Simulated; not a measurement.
**CsI (P-6m2) at 2 levels of theory**

One geometry, relaxed with PBE; plane waves with PAW potentials, scalar-relativistic. No spin polarisation. Gaps are the least over mesh and band path; pressure is positive in compression.

```cif
data_structure
_symmetry_space_group_name_H-M 'P-6m2'
_symmetry_Int_Tables_number 187
_cell_length_a 5.3415
_cell_length_b 5.3415
_cell_length_c 4.8708
_cell_angle_alpha 90.000
_cell_angle_beta 90.000
_cell_angle_gamma 120.000
_cell_volume 120.35
loop_
_atom_site_label
_atom_site_type_symbol
_atom_site_symmetry_multiplicity
_atom_site_Wyckoff_symbol
_atom_site_fract_x
_atom_site_fract_y
_atom_site_fract_z
_atom_site_occupancy
Cs1 Cs 1 f 0.66667 0.33333 0.50000 1
I1 I 1 c 0.33333 0.66667 0.00000 1
```

| level | cutoff (eV) | k mesh | gap (eV) | pressure (GPa) |
| --- | --- | --- | --- | --- |
| PBE | 420 | 6×6×6 | 3.63 | 0.0 |

**Question.** What comes out on the same cell with LDA?

**Answer.**
```json
{"level": "LDA", "cutoff (eV)": "420", "k mesh": "6×6×6", "gap (eV)": "3.29", "pressure (GPa)": "-1.4"}
```

Spin-orbit coupling matters for the bands of heavy elements and is left out.

The cell was found from a structure generator's guess, not taken from experiment.

Wall-clock times with 2 atoms in the input, where recorded: PBE cell relaxation, 6.8 s; LDA single point, 17 s; PBE single point, 18 s. They ran on one thread of Intel Xeon 6975P-C (Granite Rapids). This isn't a like-for-like benchmark. The hosts were shared with other jobs. The program was a development build.
